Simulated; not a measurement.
# AlNi: zone-centre modes

All numbers below come from DFT PBE, scalar-relativistic, plane waves, PAW. Settings: 420 eV plane-wave cutoff, Γ-centred 20×20×20 mesh, Fermi-Dirac smearing of 0.15 eV. No spin polarisation. Phonons by linear response, acoustic sum rule imposed.

Relaxed structure:
```xyz
2
Lattice="2.8942 0.0000 0.0000 0.0000 2.8942 0.0000 0.0000 0.0000 2.8942" Properties=species:S:1:pos:R:3 pbc="T T T"
Al    0.0000    0.0000    0.0000
Ni    1.4471    1.4471    1.4471
```

The cell has the caesium chloride type, in a space group that the Crystallography Open Database lists for this formula; it was reached from a generator's guess. In a metal, frequencies depend on the k mesh and the smearing, soft modes most.

Optical modes at Γ:
```tsv
frequency (THz)	degeneracy
8.65	3
```

All 3 optical modes at Γ are real: no displacement of atoms at fixed cell lowers the energy to second order. Strains and modes at other wave vectors aren't tested by this run.

The PBE phonon run behind this took 66 s of wall time on one thread of Intel Xeon at 2.7 GHz, with a peak memory of 1.1 GiB. Command: `dft run input.yaml --threads 1 --pin off --max-ram 2560MiB --backend cpu --events-out ev --progress --plain --runs-dir out`. The host was shared, and the program was a development build.
